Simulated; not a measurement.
# BaThO3 (perovskite): a single-point run

Wanted: a converged single-point run for BaThO3 (perovskite), and a check of what comes out. The structure is shown as the input types it.

Program: an electronic-structure code. Level of theory: DFT PBE, scalar-relativistic, plane waves, PAW. These are calculated values, not measurements.

## 1. The system as given

It takes space group Pm-3m (No. 221, cubic). Conventional cell: a = 4.480 Å, b = 4.480 Å, c = 4.480 Å, α = 90.00°, β = 90.00°, γ = 90.00°. Around Ba (site symmetry m-3m) lie 12 O at 3.17 Å. Th (site symmetry m-3m) has 6 O at 2.24 Å as nearest neighbours. Around O (site symmetry 4/mmm) lie 2 Th at 2.24 Å and 4 Ba at 3.17 Å.

Coordinates:

```xyz
5
Lattice="4.4800 0.0000 0.0000 0.0000 4.4800 0.0000 0.0000 0.0000 4.4800" Properties=species:S:1:pos:R:3 pbc="T T T"
Ba    0.0000    0.0000    0.0000
Th    2.2400    2.2400    2.2400
O     0.0000    2.2400    2.2400
O     2.2400    2.2400    0.0000
O     2.2400    0.0000    2.2400
```

## 2. Input and run

Input file input.yaml:

```yaml
crystal:
  lattice:
    - [4.4800017937, 0.0, 0.0]
    - [0.0, 4.4800017937, 0.0]
    - [0.0, 0.0, 4.4800017937]
  atoms:
    - { symbol: Ba, position: [0.0, 0.0, 0.0] }
    - { symbol: Th, position: [0.5, 0.5, 0.5] }
    - { symbol: O, position: [0.0, 0.5, 0.5] }
    - { symbol: O, position: [0.5, 0.5, 0.0] }
    - { symbol: O, position: [0.5, 0.0, 0.5] }
basis:
  ecutwfc: 420
  ecutrho_ratio: 4
kpoints:
  mp_grid: { grid: [1, 1, 1] }
hamiltonian:
  xc: pbe
scf:
  occupations: { method: gaussian, width: 0.05 }
  max_iter: 75
output:
  forces: true
  stress: true
```

The run is started by

```console
$ dft run input.yaml --threads 8 --pin off --max-ram 12288MiB --backend cpu --events-out ev --progress --plain --runs-dir out
```

Output:

```text
Warning: RAYON_NUM_THREADS=8 ignored (pool sized by the plan → 8); use --threads N
Engine: dft, aarch64-unknown-linux-gnu
Pseudopotentials: kind: paw
Pseudopotential: Ba, paw, valence charge 10, recommended cutoff 420 eV (normal), Ba.paw
Pseudopotential: Th, paw, valence charge 12, recommended cutoff 420 eV (normal), Th.paw
Pseudopotential: O, paw, valence charge 6, recommended cutoff 420 eV (normal), O.paw
Functional definition: PBE
  parameter kappa = 0.804
  parameter beta = 0.06672455060314922
  exchange = pbe_x(kappa = kappa, mu = beta*pi^2/3)
  correlation = pbe_c(beta = beta)
Crystal: 5 atoms, lattice volume = 89.916 Å³
Basis set: ecut = 420 eV, 1791 PW (Γ), exchange–correlation on 60×60×60 points (8 copies of the dense FFT grid, shifted against one another)
Bands: 25, of which v1, the nominal top of the filled ones, is band 20 counted from 1 (19 counted from 0)
Symmetry: 48 space group operations
Space group: Pm-3m (ITA 221), of the structure as read, at distance tolerance 4.5e-5 Å
k-points: 1
Non-local potential: Ba, projectors of the file, l = 0: 3, l = 1: 2, l = 2: 2, l = 3: 2
Non-local potential: Th, projectors of the file, l = 0: 3, l = 1: 2, l = 2: 2, l = 3: 3
Non-local potential: O, projectors of the file, l = 0: 2, l = 1: 2, l = 2: 1
PAW form: soft (Blöchl's): semilocal exchange-correlation on the pseudo side does not see the compensation charge
PAW one-centre angular grid: Ba, 194 points (default); XC on 64 Gauss nodes
PAW one-centre angular grid: Th, 590 points (default); XC on 64 Gauss nodes
PAW one-centre angular grid: O, 110 points (default); XC on 64 Gauss nodes
Initial density: superposition of atomic densities (neutral atoms: chi_scale 0, normalization atom), corrected by the library's trained network
Initial wavefunctions: pseudopotential atomic-orbital guess
Functional: x = pbe(κ = 0.804, μ = 0.2195149727645171), c = pbe(β = 0.06672455060314922)
SCF iter   1: F=—  HF=-20884.031951 eV  |F-HF|=—  |Δ(HF+E_count)|=         —  Δρ=4.65e-2  dr2=1.94e0  ethr=1.77e-3  ⟨swp⟩=6.0  Hψ=121  notcnv=0
preconditioner: auto → Resta (q_TF=auto, 2.384 Å⁻¹)  ε∞=5.3  [insulator: Δε(μ)=2.947 eV  Ē_g=11.295 eV  σ=0.050 eV  W_gap=1.00  n_scr=18 (ndim 8)  ℏωp=23.5 eV  f_vac=0.001  D(μ)=0.00/eV (n_scr^D=0)  ε∞_Penn≈5.3]
SCF iter   2: F=—  HF=-20883.558692 eV  |F-HF|=—  |Δ(HF+E_count)|=   4.73e-1  Δρ=2.13e-2  dr2=4.42e-1  ethr=1.77e-3  ⟨swp⟩=3.0  Hψ=56  notcnv=0  defer=1
SCF iter   3: F=—  HF=-20883.489503 eV  |F-HF|=—  |Δ(HF+E_count)|=   6.92e-2  Δρ=9.35e-3  dr2=9.96e-2  ethr=1.11e-3  ⟨swp⟩=3.0  Hψ=38  notcnv=0  defer=1
SCF iter   4: F=—  HF=-20883.476310 eV  |F-HF|=—  |Δ(HF+E_count)|=   1.32e-2  Δρ=2.87e-3  dr2=6.91e-3  ethr=2.49e-4  ⟨swp⟩=3.0  Hψ=41  notcnv=0  defer=1
SCF iter   5: F=—  HF=-20883.477053 eV  |F-HF|=—  |Δ(HF+E_count)|=   7.43e-4  Δρ=4.19e-4  dr2=2.22e-4  ethr=1.73e-5  ⟨swp⟩=4.0  Hψ=49  notcnv=0  defer=1
SCF iter   6: F=—  HF=-20883.477044 eV  |F-HF|=—  |Δ(HF+E_count)|=   8.34e-6  Δρ=1.52e-4  dr2=2.60e-5  ethr=5.55e-7  ⟨swp⟩=2.0  Hψ=36  notcnv=0  defer=1
SCF iter   7: F=—  HF=-20883.477047 eV  |F-HF|=—  |Δ(HF+E_count)|=   2.29e-6  Δρ=2.86e-5  dr2=3.11e-7  ethr=6.50e-8  ⟨swp⟩=2.0  Hψ=45  notcnv=0  defer=1
SCF iter   8: F=-20883.477047 eV  HF=-20883.477047 eV  |F-HF|=4.06e-9  |Δ(HF+E_count)|=   4.03e-7  Δρ=3.43e-6  dr2=8.22e-9  ethr=2.50e-10  ⟨swp⟩=5.0  Hψ=90  notcnv=0
SCF 1 converged in 8 iterations: F = -20883.477047 eV  dr2 = 8.22e-9
SCF converged after 8 iterations
Free energy (F): -20883.477047 eV
Harris-Foulkes:  -20883.477047 eV  (|F-HF|=4.06e-9)
Internal energy: -20883.477047 eV  (E = F + TS)
E sigma→0 (E₀):  -20883.477047 eV
Fermi energy:    12.356014 eV
--- Per-component energies (eV) ---
  E_band       = 24.111484
  E_kinetic    = 960.459278
  E_local      = -1801.566471  (includes V_loc(G=0)·N_el)
  E_nonlocal   = 371.639328
  E_hartree    = 647.786359
  E_xc         = -783.957531
  E_vxc        = -602.205491  (∫ρ·V_xc dr)
  E_paw        = -17757.638064  (= ΣΔE_a)
  E_vpaw       = -199.795168  (= ΣTr[D̂ρ^β])
  E_aug_tail   = 0.007806  (compensation charges beyond the density's cutoff)
  E_ewald      = -2520.207752
  E_smearing   = -0.000000  (= −TS)
  E_closure    = 0.000000  (closes the sum)
  Σ components = -20883.477047   (vs F -20883.477047, Δ=0.00e0)
--- Forces (eV/Å), atoms counted from 1 ---
  atom   1  Ba    -0.00000000     0.00000000     0.00000000
  atom   2  Th    -0.00000000    -0.00000000     0.00000000
  atom   3  O     -0.00000000     0.00000000     0.00000000
  atom   4  O     -0.00000000     0.00000000    -0.00000000
  atom   5  O     -0.00000000     0.00000000    -0.00000000
  max |Σ_I F_I| component: 1.01e-23 eV/Å
--- Stress (GPa, compression-positive) ---
       29.338805       0.000000       0.000000
        0.000000      29.338805       0.000000
        0.000000       0.000000      29.338805
  P = ⅓ Tr σ = 29.3388 GPa (293.388 kbar)
```

It took 0.35 s on 8 threads of Arm Neoverse V1, shared host; peak memory 0.32 GiB.

## 3. Can this be trusted?

The run converged and reported no error. It gives a pressure of 29 GPa, which is large; a structure far from rest gives such values too, whatever the setting.

The suspect setting: kpoints.mp_grid.grid is [1, 1, 1]. One k-point can't sample the Brillouin zone of so small a cell.

To check: set kpoints.mp_grid.grid to [6, 6, 6].

## 4. A check with that setting changed

Besides the cure, the input differs in scf.max_iter, output requests.

Changes to input.yaml since step 2:

```diff
@@ -15,3 +15,3 @@
 kpoints:
-  mp_grid: { grid: [1, 1, 1] }
+  mp_grid: { grid: [6, 6, 6] }
 hamiltonian:
@@ -20,3 +20,2 @@
   occupations: { method: gaussian, width: 0.05 }
-  max_iter: 75
 output:
@@ -24 +23,2 @@
   stress: true
+  eigenvalues: true
```

The run is started by

```console
$ dft run input.yaml --threads 8 --pin off --max-ram 12288MiB --backend cpu --events-out ev --progress --plain --runs-dir out
```

The main lines of its log:

```text
[...]
Basis set: ecut = 420 eV, 1791 PW (Γ), exchange–correlation on 60×60×60 points (8 copies of the dense FFT grid, shifted against one another)
[...]
k-points: 20 of 216
[...]
SCF iter   1: F=—  HF=-20894.215944 eV  |F-HF|=—  |Δ(HF+E_count)|=         —  Δρ=1.71e-3  dr2=7.73e-4  ethr=1.77e-3  ⟨swp⟩=7.0  Hψ=2767  notcnv=0
preconditioner: auto → Resta (q_TF=auto, 2.384 Å⁻¹)  ε∞=4.3  [insulator: Δε(μ)=2.947 eV  Ē_g=12.992 eV  σ=0.050 eV  W_gap=1.00  n_scr=18 (ndim 8)  ℏωp=23.5 eV  f_vac=0.001  D(μ)=0.00/eV (n_scr^D=0)  ε∞_Penn≈4.3]
SCF iter   2: F=—  HF=-20894.217301 eV  |F-HF|=—  |Δ(HF+E_count)|=   1.36e-3  Δρ=1.06e-3  dr2=8.53e-4  ethr=1.93e-6  ⟨swp⟩=2.3  Hψ=1092  notcnv=0
[...]
SCF iter   7: F=—  HF=-20894.217799 eV  |F-HF|=—  |Δ(HF+E_count)|=   1.26e-7  Δρ=1.24e-5  dr2=1.93e-7  ethr=4.27e-9  ⟨swp⟩=2.2  Hψ=723  notcnv=0  defer=3
SCF iter   8: F=-20894.217799 eV  HF=-20894.217799 eV  |F-HF|=3.53e-8  |Δ(HF+E_count)|=   3.89e-8  Δρ=5.73e-6  dr2=4.08e-8  ethr=2.50e-10  ⟨swp⟩=9.1  Hψ=2409  notcnv=0
[...]
SCF converged after 8 iterations
Free energy (F): -20894.217799 eV
[...]
E sigma→0 (E₀):  -20894.217799 eV
Fermi energy:    11.817885 eV
[...]
  P = ⅓ Tr σ = 9.6882 GPa (96.882 kbar)
[...]
```

Wall time 0.68 s (8 threads of Arm Neoverse V1, shared host); peak memory 0.49 GiB.

| run | ending | energy change | pressure (GPa) | gap (eV) | force (eV/Å) | cycles | time |
| --- | --- | --- | --- | --- | --- | --- | --- |
| first try | converged | +2.15 eV/atom | 29.3 | 1.79 | 0.00 | 8 | 0.35 s |
| second try | converged | 0 | 9.7 | 3.00 | 0.00 | 8 | 0.68 s |

## 5. Outcome

| quantity | value |
| --- | --- |
| first try | converged, 8 SCF cycles |
| fault in the input | one k-point |
| second try | converged, 8 SCF cycles |
| energy (zero set by the potentials) | -20894.2178 eV |
| pressure | 9.69 GPa |
| gap on the mesh | 3.00 eV |
| largest force | 0.000 eV/Å |

Both runs converge, but the first lies +2.15 eV/atom from the second; on mending, the pressure goes from 29.3 to 9.7 GPa, the gap on the mesh goes from 1.79 to 3.00 eV. The second, on usual settings, is the one to trust of the two, though its own convergence isn't tested here. The gap of the reference lacks spin-orbit coupling, though the cell holds Ba and Th.

The gaps are Kohn-Sham values of a semilocal functional, not quasiparticle or optical gaps. Such gaps usually fall short of the measured ones.
